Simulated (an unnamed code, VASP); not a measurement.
HgS in VASP and in the unnamed code

```
Hg S
1.0
     3.64617    0.00000    0.00000
    -1.82308    3.15767    0.00000
     0.00000    0.00000    5.86498
Hg S
1 1
Cartesian
  0.0000 2.1051 0.0000
  1.8231 1.0526 2.9325
```

The cell was built by a generator and needn't be a form met in nature.

Alike in both runs: task band structure; functional LDA; k mesh 8 × 8 × 5; occupations fermi-dirac, width 0.05 eV; no spin polarisation.

|  | VASP | unnamed code |
| --- | --- | --- |
| version | VASP 6.6.1 | unnamed code |
| potentials or method | VASP PAW LDA potentials, release 64 (Hg, S) | unnamed-code PAW |
| plane-wave cutoff (eV) | 520 | 420 |
| valence electrons in the cell | 18 | 26 |

VASP gave:

| Quantity | Value |
| --- | --- |
| gap on the k mesh at the Fermi level (eV) | none |
| pressure (GPa) | -9.2 |
| largest component of the traceless stress (GPa) | 0.43 |

Problem. What did the unnamed code give for the same quantities?

Solution. gap on the k mesh at the Fermi level (eV): none; pressure (GPa): -9.2; largest component of the traceless stress (GPa): 0.39.

A gap of «none» marks a metal or a gap that the smearing closes. The two sets of potentials don't hold the same shells in valence.

Caveats: spin-orbit coupling is left out, which moves the levels of the heavy elements; the PAW data sets come from PBE, with cores solved anew for the run's functional, which leaves a small shift of forces and pressure (unnamed code).

How long it took:

|  | VASP | unnamed code |
| --- | --- | --- |
| wall time | not given | 2.1 s |
| run on | 1 core | 2 threads |
| processor | Intel Xeon Platinum 8488C (Sapphire Rapids) | Intel Xeon 6975P-C (Granite Rapids) |
| launch command | `mpirun -np 1 vasp_std > vasp.out` | `dft run input.yaml --threads 2 --pin off --max-ram 5632MiB --backend cpu --events-out ev --progress --plain --runs-dir out` |

Each time is that of a single run on a shared host, so it is rough. A time includes anything else that the run computed. The unnamed code was a development build. These times show the scale of the cost.
